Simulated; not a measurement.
# P started on an O site next to an O vacancy in monoclinic HfO2, 95 atoms, charge 0

Level of theory: DFT, r2SCAN, PAW, plane waves.

Input file:

```yaml
crystal:
  lattice:
    - [10.192033, 0.000000, -0.028122]
    - [0.000000, 10.353053, 0.000000]
    - [-1.730651, 0.000000, 10.398275]
  atoms:
    - { symbol: Hf, position: [0.139612, 0.019722, 0.103204] }
    - { symbol: Hf, position: [0.133884, 0.017711, 0.602731] }
    - { symbol: Hf, position: [0.139921, 0.520735, 0.101252] }
    - { symbol: Hf, position: [0.148622, 0.520748, 0.603437], spin: 0.167 }
    - { symbol: Hf, position: [0.638389, 0.020617, 0.103373] }
    - { symbol: Hf, position: [0.643207, 0.020083, 0.604226] }
    - { symbol: Hf, position: [0.637893, 0.521015, 0.102660] }
    - { symbol: Hf, position: [0.649699, 0.526152, 0.604170], spin: 0.167 }
    - { symbol: Hf, position: [0.362787, 0.272454, 0.143542] }
    - { symbol: Hf, position: [0.362014, 0.241172, 0.664904], spin: 0.167 }
    - { symbol: Hf, position: [0.361259, 0.769031, 0.143703] }
    - { symbol: Hf, position: [0.363895, 0.773707, 0.642578] }
    - { symbol: Hf, position: [0.861192, 0.271927, 0.145716] }
    - { symbol: Hf, position: [0.863860, 0.272307, 0.646266] }
    - { symbol: Hf, position: [0.861133, 0.769649, 0.144086] }
    - { symbol: Hf, position: [0.864726, 0.770485, 0.646126] }
    - { symbol: Hf, position: [0.366674, 0.486319, 0.385393], spin: 0.167 }
    - { symbol: Hf, position: [0.365133, 0.473413, 0.886000] }
    - { symbol: Hf, position: [0.363715, 0.979322, 0.394079] }
    - { symbol: Hf, position: [0.362982, 0.973127, 0.898585] }
    - { symbol: Hf, position: [0.866013, 0.479591, 0.395629] }
    - { symbol: Hf, position: [0.861354, 0.478341, 0.896596] }
    - { symbol: Hf, position: [0.859246, 0.979529, 0.393839] }
    - { symbol: Hf, position: [0.862351, 0.977143, 0.895911] }
    - { symbol: Hf, position: [0.136562, 0.225443, 0.349009], spin: 0.167 }
    - { symbol: Hf, position: [0.135860, 0.228628, 0.857473] }
    - { symbol: Hf, position: [0.136629, 0.732867, 0.350509] }
    - { symbol: Hf, position: [0.140044, 0.726035, 0.852805] }
    - { symbol: Hf, position: [0.639366, 0.230599, 0.353930] }
    - { symbol: Hf, position: [0.641862, 0.226717, 0.858264] }
    - { symbol: Hf, position: [0.641200, 0.730330, 0.351909] }
    - { symbol: Hf, position: [0.639264, 0.729378, 0.851620] }
    - { symbol: O, position: [0.035893, 0.167472, 0.169664] }
    - { symbol: O, position: [0.033616, 0.165975, 0.671252] }
    - { symbol: O, position: [0.035551, 0.668768, 0.167575] }
    - { symbol: O, position: [0.037968, 0.666496, 0.667574] }
    - { symbol: O, position: [0.537423, 0.171253, 0.167641] }
    - { symbol: O, position: [0.541940, 0.169342, 0.672453] }
    - { symbol: O, position: [0.538125, 0.672273, 0.166468] }
    - { symbol: O, position: [0.550717, 0.690206, 0.660438] }
    - { symbol: O, position: [0.462069, 0.424614, 0.080990] }
    - { symbol: O, position: [0.463562, 0.920404, 0.083038] }
    - { symbol: O, position: [0.460627, 0.929346, 0.582720] }
    - { symbol: O, position: [0.965138, 0.418116, 0.079915] }
    - { symbol: O, position: [0.970002, 0.417126, 0.578196] }
    - { symbol: O, position: [0.964717, 0.917882, 0.080568] }
    - { symbol: O, position: [0.962139, 0.918711, 0.578042] }
    - { symbol: O, position: [0.465461, 0.331974, 0.329221] }
    - { symbol: O, position: [0.456770, 0.302495, 0.855235] }
    - { symbol: O, position: [0.464105, 0.829154, 0.331449] }
    - { symbol: O, position: [0.462396, 0.824084, 0.832358] }
    - { symbol: O, position: [0.965755, 0.330210, 0.328798] }
    - { symbol: O, position: [0.961031, 0.328094, 0.832243] }
    - { symbol: O, position: [0.961120, 0.829857, 0.330195] }
    - { symbol: O, position: [0.966319, 0.830544, 0.828711] }
    - { symbol: O, position: [0.033379, 0.079971, 0.418130] }
    - { symbol: O, position: [0.035201, 0.078738, 0.922029] }
    - { symbol: O, position: [0.041406, 0.576597, 0.417040] }
    - { symbol: O, position: [0.035900, 0.579285, 0.919133] }
    - { symbol: O, position: [0.537418, 0.082227, 0.419812] }
    - { symbol: O, position: [0.541247, 0.069241, 0.916632] }
    - { symbol: O, position: [0.544102, 0.576799, 0.414264] }
    - { symbol: O, position: [0.539895, 0.574414, 0.912418] }
    - { symbol: O, position: [0.223199, 0.379013, 0.243336] }
    - { symbol: O, position: [0.211807, 0.368820, 0.740423] }
    - { symbol: O, position: [0.224741, 0.878972, 0.238604] }
    - { symbol: O, position: [0.224242, 0.875325, 0.737594] }
    - { symbol: O, position: [0.724989, 0.379787, 0.240038] }
    - { symbol: O, position: [0.723300, 0.379856, 0.740959] }
    - { symbol: O, position: [0.723098, 0.879508, 0.239008] }
    - { symbol: O, position: [0.727304, 0.880311, 0.740855] }
    - { symbol: O, position: [0.277151, 0.127970, 0.011340] }
    - { symbol: O, position: [0.269500, 0.137751, 0.508416] }
    - { symbol: O, position: [0.278453, 0.627156, 0.005996] }
    - { symbol: O, position: [0.270476, 0.645556, 0.499212] }
    - { symbol: O, position: [0.777287, 0.128858, 0.010308] }
    - { symbol: O, position: [0.777101, 0.130657, 0.509411] }
    - { symbol: O, position: [0.776749, 0.628090, 0.008129] }
    - { symbol: O, position: [0.782965, 0.632828, 0.506226] }
    - { symbol: O, position: [0.277598, 0.120560, 0.259502] }
    - { symbol: O, position: [0.267007, 0.109002, 0.765912] }
    - { symbol: O, position: [0.276210, 0.623623, 0.254009] }
    - { symbol: O, position: [0.274737, 0.623295, 0.759229] }
    - { symbol: O, position: [0.776180, 0.121552, 0.259416] }
    - { symbol: O, position: [0.778630, 0.120009, 0.760066] }
    - { symbol: O, position: [0.777550, 0.620649, 0.257957] }
    - { symbol: O, position: [0.781054, 0.620626, 0.758778] }
    - { symbol: O, position: [0.223517, 0.370473, 0.991019] }
    - { symbol: O, position: [0.223011, 0.879472, 0.487038] }
    - { symbol: O, position: [0.223955, 0.868610, 0.989968] }
    - { symbol: O, position: [0.725658, 0.373338, 0.491220] }
    - { symbol: O, position: [0.723925, 0.369949, 0.991437] }
    - { symbol: O, position: [0.722412, 0.872163, 0.489693] }
    - { symbol: O, position: [0.724552, 0.869073, 0.989978] }
    - { symbol: P, position: [0.422017, 0.455378, 0.620939], spin: 0.167 }
  symmetry: { detect: false }
kpoints:
  mp_grid: { grid: [1, 1, 1], shift: [0.25, 0.25, 0.25] }
hamiltonian:
  xc: r2scan
magnetization:
  spin_polarized: true
scf:
  occupations: { method: fermi_dirac, width: 0.01 }
output:
  forces: true
  eigenvalues: true
  populations: true
  eigenstates: { kpoints: [[0.25, 0.25, 0.25]], e_range: [-6.0, 6.0], localisation: true }
```

Started with:

```sh
dft run in.yaml --threads 8 --pin off --max-ram 118750MiB --runs-dir r --events-out ev --progress --plain --backend cuda --devices 0, --max-vram 170GiB
```

Output (machine lines and repeated set-up lines are left out; […] marks rows cut from tables):

```
Pseudopotentials: kind: paw
Functional definition: r2SCAN
  parameter k0 = 0.174
  parameter k1 = 0.065
  parameter a1 = 4.9479
  exchange = r2scan_x(k0 = k0, k1 = k1, a1 = a1)
  correlation = r2scan_c
Crystal: 95 atoms, lattice volume = 1096.708 Å³
Basis set: ecut = 500 eV, 27823 PW (Γ), exchange–correlation on 300×320×320 points (64 copies of the dense FFT grid, shifted against one another)
Bands: 727, of which v1, the nominal top of the filled ones, is band 605 counted from 1 (604 counted from 0)
Symmetry: 1 space group operations
k-points: 1
Non-local potential: Hf, projectors of the file, l = 0: 3, l = 1: 2, l = 2: 2, l = 3: 3
Non-local potential: O, projectors of the file, l = 0: 2, l = 1: 2, l = 2: 1
Non-local potential: P, projectors of the file, l = 0: 2, l = 1: 2, l = 2: 2
PAW form: soft (Blöchl's): semilocal exchange-correlation on the pseudo side does not see the compensation charge
PAW frozen core: Hf, regenerated for the run's functional (the file was generated under x = pbe(κ = 0.804, μ = 0.2195149727645171), c = pbe(β = 0.06672455060314922))
PAW frozen core: O, regenerated for the run's functional (the file was generated under x = pbe(κ = 0.804, μ = 0.2195149727645171), c = pbe(β = 0.06672455060314922))
PAW frozen core: P, regenerated for the run's functional (the file was generated under x = pbe(κ = 0.804, μ = 0.2195149727645171), c = pbe(β = 0.06672455060314922))
PAW one-centre angular grid: Hf, 974 points (default); XC on 160 Gauss nodes
PAW one-centre angular grid: O, 302 points (default); XC on 160 Gauss nodes
PAW one-centre angular grid: P, 302 points (default); XC on 160 Gauss nodes
Initial density: superposition of atomic densities (chi_scale 0.1, normalization cell, long waves kept (reshape's long-wave potential 0.65 eV rms))
Starting moments: Σ|m| = 1.002 μB on 6 of 95 sites
Initial wavefunctions: pseudopotential atomic-orbital guess
Functional: x = r2scan, c = r2scan; τ floored in thin density (d = 2e-4 eV/Å³)
SCF iter   1: F=—  HF=-539674.361021 eV  |F-HF|=—  |Δ(HF+E_count)|=         —  Δρ=4.43e-2 (↑4.25e-2 ↓4.43e-2)  dr2=9.95e1  dr2_τ=1.32e0  dr2_m=1.32e-1  M=0.859 μB ∫|m|=0.888 μB  β_m=0.30  ethr=3.10e-3  ⟨swp⟩=5.0  Hψ=4466  notcnv=0  defer=220
preconditioner: auto → Resta (q_TF=auto, 2.773 Å⁻¹)  ε∞=4.7  [insulator: Δε(μ)=0.052 eV  Ē_g=19.671 eV  σ=0.010 eV  W_gap=0.86  n_scr=410 (ndim 8)  ℏωp=37.9 eV  f_vac=0.006  D(μ)=13.07/eV (n_scr^D=66)  ε∞_Penn≈4.7]
spin=Collinear: Resta preconditioning applied to the charge; magnetization (m = ρ↑ − ρ↓) channel mixes plain (no charge-response kernel on spin).
SCF iter   2: F=—  HF=-539662.952969 eV  |F-HF|=—  |Δ(HF+E_count)|=    1.14e1  Δρ=2.92e-2 (↑2.83e-2 ↓2.92e-2)  dr2=4.10e1  dr2_τ=4.81e-1  dr2_m=7.74e-2  M=1.000 μB ∫|m|=1.032 μB  β_m=0.30  ethr=3.10e-3  ⟨swp⟩=3.0  Hψ=2518  notcnv=0  defer=232  κ⁻¹=1.0e0(r=1)
SCF iter   3: F=—  HF=-539659.212668 eV  |F-HF|=—  |Δ(HF+E_count)|=    3.74e0  Δρ=1.37e-2 (↑1.34e-2 ↓1.37e-2)  dr2=8.78e0  dr2_τ=1.40e-1  dr2_m=4.53e-2  M=1.000 μB ∫|m|=1.044 μB  β_m=0.30  ethr=3.10e-3  ⟨swp⟩=3.0  Hψ=2066  notcnv=0  defer=236  κ⁻¹=6.0e-2(r=2)
SCF iter   4: F=—  HF=-539658.626471 eV  |F-HF|=—  |Δ(HF+E_count)|=   5.86e-1  Δρ=5.37e-3 (↑5.37e-3 ↓4.72e-3)  dr2=9.88e-1  dr2_τ=3.80e-2  dr2_m=2.82e-2  M=1.000 μB ∫|m|=1.101 μB  β_m=0.30  ethr=7.26e-4  ⟨swp⟩=3.0  Hψ=2748  notcnv=0  defer=236  κ⁻¹=2.3e-3(r=3)
SCF iter   5: F=—  HF=-539658.941096 eV  |F-HF|=—  |Δ(HF+E_count)|=   3.15e-1  Δρ=2.93e-3 (↑2.93e-3 ↓2.47e-3)  dr2=2.11e-1  dr2_τ=5.28e-3  dr2_m=1.48e-2  M=1.000 μB ∫|m|=1.064 μB  β_m=0.30  ethr=8.17e-5  ⟨swp⟩=3.0  Hψ=2894  notcnv=0  defer=236  κ⁻¹=1.2e-3(r=4)
SCF iter   6: F=—  HF=-539658.997967 eV  |F-HF|=—  |Δ(HF+E_count)|=   5.69e-2  Δρ=1.78e-3 (↑1.78e-3 ↓1.47e-3)  dr2=6.64e-2  dr2_τ=1.57e-3  dr2_m=8.05e-3  M=1.000 μB ∫|m|=1.073 μB  β_m=0.30  ethr=1.74e-5  ⟨swp⟩=4.0  Hψ=2449  notcnv=0  defer=236  κ⁻¹=2.9e-4(r=5)
SCF iter   7: F=—  HF=-539659.007706 eV  |F-HF|=—  |Δ(HF+E_count)|=   9.74e-3  Δρ=8.28e-4 (↑8.28e-4 ↓7.71e-4)  dr2=8.21e-3  dr2_τ=3.11e-4  dr2_m=4.41e-3  M=1.000 μB ∫|m|=1.080 μB  β_m=1.20  ethr=5.49e-6  ⟨swp⟩=3.0  Hψ=2386  notcnv=0  defer=236
Mixer restart at iter 7: flushing history
spin-set hold released at iteration 7 (site moments contracting): the magnetisation degrees of freedom join the quasi-Newton model from the next iteration; the mixer history was flushed
SCF iter   8: F=—  HF=-539659.021234 eV  |F-HF|=—  |Δ(HF+E_count)|=   1.35e-2  Δρ=3.58e-4 (↑3.58e-4 ↓3.31e-4)  dr2=4.96e-3  dr2_τ=9.53e-5  dr2_m=6.51e-5  M=1.000 μB ∫|m|=1.105 μB  β_m=1.20  ethr=6.79e-7  ⟨swp⟩=4.0  Hψ=2647  notcnv=0  defer=236  κ⁻¹=1.0e0(r=1)
[…]
SCF iter  11: F=—  HF=-539659.021699 eV  |F-HF|=—  |Δ(HF+E_count)|=   5.04e-3  Δρ=7.05e-5 (↑6.78e-5 ↓7.05e-5)  dr2=2.43e-4  dr2_τ=1.15e-6  dr2_m=8.31e-7  M=1.000 μB ∫|m|=1.109 μB  β_m=1.20  ethr=6.84e-8  ⟨swp⟩=2.5  Hψ=2436  notcnv=0  defer=236  κ⁻¹=7.1e-3(r=4)
SCF iter  12: F=—  HF=-539659.021695 eV  |F-HF|=—  |Δ(HF+E_count)|=   3.78e-6  Δρ=2.66e-5 (↑2.59e-5 ↓2.66e-5)  dr2=4.24e-5  dr2_τ=3.22e-7  dr2_m=4.09e-7  M=1.000 μB ∫|m|=1.109 μB  β_m=1.20  ethr=2.01e-8  ⟨swp⟩=2.0  Hψ=2281  notcnv=0  defer=236  κ⁻¹=2.3e-3(r=5)
SCF iter  13: F=—  HF=-539659.026463 eV  |F-HF|=—  |Δ(HF+E_count)|=   4.77e-3  Δρ=1.66e-5 (↑1.66e-5 ↓1.58e-5)  dr2=8.24e-6  dr2_τ=1.94e-7  dr2_m=4.79e-8  M=1.000 μB ∫|m|=1.109 μB  β_m=1.20  ethr=3.51e-9  ⟨swp⟩=2.5  Hψ=2545  notcnv=0  defer=236  κ⁻¹=5.2e-4(r=6)
SCF iter  14: F=—  HF=-539659.026472 eV  |F-HF|=—  |Δ(HF+E_count)|=   9.07e-6  Δρ=1.21e-5 (↑1.21e-5 ↓1.19e-5)  dr2=3.17e-6  dr2_τ=8.33e-8  dr2_m=1.91e-8  M=1.000 μB ∫|m|=1.109 μB  β_m=1.20  ethr=6.82e-10  ⟨swp⟩=3.0  Hψ=2429  notcnv=0  defer=236  κ⁻¹=1.2e-4(r=7)
SCF iter  15: F=—  HF=-539659.026477 eV  |F-HF|=—  |Δ(HF+E_count)|=   4.68e-6  Δρ=6.52e-6 (↑6.52e-6 ↓6.48e-6)  dr2=9.59e-7  dr2_τ=1.82e-8  dr2_m=5.86e-9  M=1.000 μB ∫|m|=1.109 μB  β_m=1.20  ethr=2.62e-10  ⟨swp⟩=2.0  Hψ=2427  notcnv=0  defer=236  κ⁻¹=3.3e-5(r=8)
SCF iter  16: F=—  HF=-539659.026477 eV  |F-HF|=—  |Δ(HF+E_count)|=   3.96e-7  Δρ=2.36e-6 (↑2.36e-6 ↓2.23e-6)  dr2=1.74e-7  dr2_τ=2.14e-9  dr2_m=3.04e-9  M=1.000 μB ∫|m|=1.109 μB  β_m=1.20  ethr=7.93e-11  ⟨swp⟩=2.0  Hψ=2427  notcnv=0  defer=236  κ⁻¹=4.5e-5(r=8)
SCF iter  17: F=-539659.026477 eV  HF=-539659.026477 eV  |F-HF|=2.44e-9  |Δ(HF+E_count)|=   5.34e-8  Δρ=8.51e-7 (↑8.24e-7 ↓8.51e-7)  dr2=2.81e-8  dr2_τ=3.64e-10  dr2_m=6.80e-10  M=1.000 μB ∫|m|=1.109 μB  ethr=8.27e-12  ⟨swp⟩=11.5  Hψ=6639  notcnv=0
SCF 1 converged in 17 iterations: F = -539659.026477 eV  dr2 = 2.81e-8
  greatest PAW one-centre occupation: 0.999 electrons in one spin orbital (limit 2), on the Hf atom at site 20 (counted from 0), in its partial waves of l = 3
this state was not tested for a lower state beside it, because the mixer in use, unlike msr1, does not test its closes by its own steps (another_mixer; see scf.mixing.algorithm and scf.lower_state_search)
NSCF: frozen V_eff on 1 k-points
SCF converged after 17 iterations
Magnetization: 1.0000 μB (605.0000 up, 604.0000 down)
Absolute magnetization: 1.1178 μB (∫|ρ↑−ρ↓|, with the PAW one-centre terms)
Spin contamination: 0.0057 ħ² per cell (⟨S²⟩ above its minimum at these occupations)
Per-site moments (μB) at R_I (Å): [(0.00016227700732824495, 0.8449071518319451), (0.000277357616878965, 0.828111157453573), (0.0009141176949869291, 0.8471257316366007), (0.03016029032079198, 0.8514324403699092), (7.18920896704193e-5, 0.8423356142462324), (7.276885209653204e-5, 0.8472044932582237), (5.912382788365226e-5, 0.8375818591797898), (0.01334458381522846, 0.8705663088106929), (0.00069738442
Free energy (F): -539659.026477 eV
Harris-Foulkes:  -539659.026477 eV  (|F-HF|=2.44e-9)
Internal energy: -539659.026477 eV  (E = F + TS)
E sigma→0 (E₀):  -539659.026477 eV
Fermi energy:    17.365044 eV
--- Per-component energies (eV) ---
  E_band       = -558.567618
  E_kinetic    = 24558.567280
  E_local      = -196831.613455  (includes V_loc(G=0)·N_el)
  E_nonlocal   = -36925.499692
  E_hartree    = 90293.010690
  E_xc         = -13713.635300
  E_vxc        = -16039.717441  (∫ρ·V_xc dr)
  E_paw        = -232966.184366  (= ΣΔE_a)
  E_vpaw       = 43216.882764  (= ΣTr[D̂ρ^β])
  E_aug_tail   = 0.064668  (compensation charges beyond the density's cutoff)
  E_vtau       = 876.702128  (kinetic-family band-sum trace: ∫τ·v_τ [+ j·A + Jᵃ·Aᵃ] dr)
  E_ewald      = -174081.953822
  E_core_change = 8.217520  (= ΣΔE_core)
  E_smearing   = -0.000000  (= −TS)
  E_closure    = -0.000000  (closes the sum)
  Σ components = -539659.026477   (vs F -539659.026477, Δ=0.00e0)
--- Forces (eV/Å), atoms counted from 1 ---
  atom   1  Hf    -0.07518432    -0.04137826     0.00155852
  atom   2  Hf    -0.09319302    -0.06283409    -0.01547765
  atom   3  Hf    -0.07474525    -0.05401276    -0.00356909
  atom   4  Hf    -0.07232221    -0.05050287    -0.05826881
  atom   5  Hf    -0.05652706    -0.05702428     0.00405851
  atom   6  Hf    -0.07103497    -0.04251515    -0.00664579
  atom   7  Hf    -0.07103783    -0.05934631     0.00877217
  atom   8  Hf    -0.07617245    -0.02721281     0.01022666
  atom   9  Hf     0.06224313    -0.06150094     0.00645837
  atom  10  Hf     0.08539411     0.03821587    -0.05829738
  atom  11  Hf     0.05611489    -0.06341694     0.01517471
  atom  12  Hf     0.04647857    -0.06414087    -0.00015571
  atom  13  Hf     0.08788438    -0.05672574     0.03858641
  atom  14  Hf     0.07690033    -0.06872026     0.00189921
  atom  15  Hf     0.08158645    -0.05805998     0.01763091
  atom  16  Hf     0.08741785    -0.05337822    -0.00213456
  atom  17  Hf    -0.00081856    -0.00383470     0.04317490
  atom  18  Hf     0.03191739     0.07729770     0.03919548
  atom  19  Hf     0.04710732     0.06006009     0.00674854
  atom  20  Hf     0.03442459     0.05706356    -0.00326812
  atom  21  Hf     0.10041949     0.05499576     0.00429430
  atom  22  Hf     0.08832248     0.04925071     0.01040085
  atom  23  Hf     0.09419927     0.06635496     0.01291829
  atom  24  Hf     0.08312546     0.05684466     0.00622987
  atom  25  Hf    -0.03902696     0.13603090     0.06905229
  atom  26  Hf    -0.09633614     0.03765690    -0.02125149
  atom  27  Hf    -0.05176374     0.01750193     0.03176021
  atom  28  Hf    -0.04561529     0.03888925    -0.03864926
  atom  29  Hf    -0.05993718     0.06492985    -0.00661099
  atom  30  Hf    -0.05080222     0.03167747    -0.01746658
  atom  31  Hf    -0.06449684     0.04291441     0.00559053
  atom  32  Hf    -0.05942416     0.06456053    -0.01569761
  atom  33  O      0.00919559    -0.00984996    -0.04144576
  atom  34  O     -0.00660566    -0.00867332    -0.01374458
  atom  35  O      0.00455263     0.00370819    -0.02237422
  atom  36  O     -0.01417467     0.00448051    -0.01700178
  atom  37  O      0.01243428    -0.00882244    -0.03751218
  atom  38  O      0.00027530    -0.02163813    -0.00377100
  atom  39  O      0.01200427    -0.00647525    -0.03198793
  atom  40  O      0.03690954     0.04711515    -0.02626750
  atom  41  O     -0.00187676     0.00405319     0.03342895
  atom  42  O     -0.01412660    -0.00476322     0.01855174
  atom  43  O     -0.01207270    -0.00055955     0.03041798
  atom  44  O     -0.01559742    -0.00246484     0.01059161
  atom  45  O     -0.03711725    -0.01026418     0.02149742
  atom  46  O     -0.01785280    -0.01092361     0.01543641
  atom  47  O     -0.00647910    -0.01728233     0.02805355
  atom  48  O     -0.00363908     0.01079071     0.01735496
  atom  49  O     -0.02786183    -0.00130895     0.03284335
  atom  50  O     -0.00910191     0.00374656     0.02909999
  atom  51  O     -0.00127804     0.01143508     0.03471167
  atom  52  O     -0.04768349     0.00583718     0.00393056
  atom  53  O     -0.01000210     0.01392380     0.02223500
  atom  54  O     -0.01053667     0.00294037     0.00985533
  atom  55  O     -0.01311590     0.01113560     0.01896422
  atom  56  O     -0.00895146    -0.00349490    -0.01151561
  atom  57  O      0.01374149     0.01288156    -0.01967038
  atom  58  O     -0.01202426     0.01378166    -0.02611641
  atom  59  O      0.00600097     0.00864765    -0.01473026
  atom  60  O      0.00454057     0.00025783    -0.02764212
  atom  61  O      0.01724524     0.00154842    -0.02795459
  atom  62  O      0.01150859     0.02633100    -0.02388366
  atom  63  O      0.00795158     0.00428222    -0.01595962
  atom  64  O      0.01037716    -0.00328122    -0.05057499
  atom  65  O     -0.00108257    -0.02251073     0.03682294
  atom  66  O     -0.01098366     0.00330837    -0.01309439
  atom  67  O     -0.01534483    -0.01259916    -0.00910652
  atom  68  O     -0.02529104    -0.00295236    -0.01223963
  atom  69  O      0.00887868    -0.00754741     0.00641997
  atom  70  O     -0.01975051     0.00059533    -0.00827548
  atom  71  O     -0.01650102     0.00488324     0.00108168
  atom  72  O      0.01192657    -0.00999320     0.01225342
  atom  73  O      0.03856228    -0.01061285     0.05950928
  atom  74  O      0.01517293     0.00477890     0.01807763
  atom  75  O     -0.01354884     0.06607366    -0.00801292
  atom  76  O      0.00549603    -0.00440154     0.00581020
  atom  77  O      0.01047233    -0.00701498     0.01209853
  atom  78  O      0.00895997    -0.00216503     0.00674749
  atom  79  O      0.01185935    -0.00350896     0.01226376
  atom  80  O      0.02580475    -0.00138117     0.00381547
  atom  81  O      0.04834077     0.00088986     0.00244274
  atom  82  O      0.02522387     0.00843111    -0.01337895
  atom  83  O     -0.03984329     0.02450497     0.04919591
  atom  84  O      0.00680415    -0.00361116    -0.00019095
  atom  85  O      0.01394482     0.00588531     0.01538646
  atom  86  O      0.01044056     0.01069937    -0.00170650
  atom  87  O      0.00047167    -0.00866205     0.00888338
  atom  88  O     -0.00904023     0.00056331    -0.00647247
  atom  89  O     -0.01480300     0.02762464    -0.01251592
  atom  90  O     -0.00511080     0.00777105    -0.01166935
  atom  91  O     -0.01674359     0.00262295    -0.00192321
  atom  92  O     -0.01512663     0.00115897    -0.01582869
  atom  93  O     -0.01908812     0.00671349    -0.01335495
  atom  94  O     -0.01895050     0.00138430    -0.00881589
  atom  95  P      0.11708526    -0.22776497    -0.11535428
  max |Σ_I F_I| component: 1.02e-4 eV/Å
--- Band table (eV) ---
  k-point 0 ↑: bands = ["-47.9820", "-47.9654", "-47.9632", "-47.9579", "-47.9550", "-47.9490", "-47.9435", "-47.9392", "-47.9370", "-47.9254", "-47.9219", "-47.9186", "-47.9134", "-47.9124", "-47.9101", "-47.9060", "-47.9045", "-47.9016", "-47.8960", "-47.8951", "-47.8858", "-47.8817", "-47.8675", "-47.8470", "-47.8434", "-47.8321", "-47.8291", "-47.7684", "-47.7612", "-47.7475", "-47.6633", "-47 …
  k-point 0 ↓: bands = ["-47.9819", "-47.9650", "-47.9630", "-47.9579", "-47.9546", "-47.9433", "-47.9401", "-47.9383", "-47.9253", "-47.9220", "-47.9185", "-47.9141", "-47.9124", "-47.9100", "-47.9059", "-47.9036", "-47.9003", "-47.8968", "-47.8934", "-47.8860", "-47.8854", "-47.8813", "-47.8675", "-47.8458", "-47.8320", "-47.8157", "-47.8087", "-47.7680", "-47.7607", "-47.7473", "-47.6201", "-47 …
--- Löwdin populations: 95 sites ---
  site symbol       q [e]    m [muB]
     0     Hf     24.5048     0.0034
     1     Hf     24.5033     0.0024
[…]
    93      O      6.7198    -0.0001
    94      P      5.4352     0.0666
  spilling = 0.002636 (of n_electrons = 1209.000000)
```

Absolute energies hang on the potentials; compare differences alone.

The atoms are those of an earlier PBEsol relaxation. One k point and one spin start were run, so the state needn't be the lowest, and an added charge can sit in a band of the host.

Time: 9.6 s of wall time on one NVIDIA GB200 with 8 processor threads, on a host shared with other runs; peak host memory 3.7 GiB.
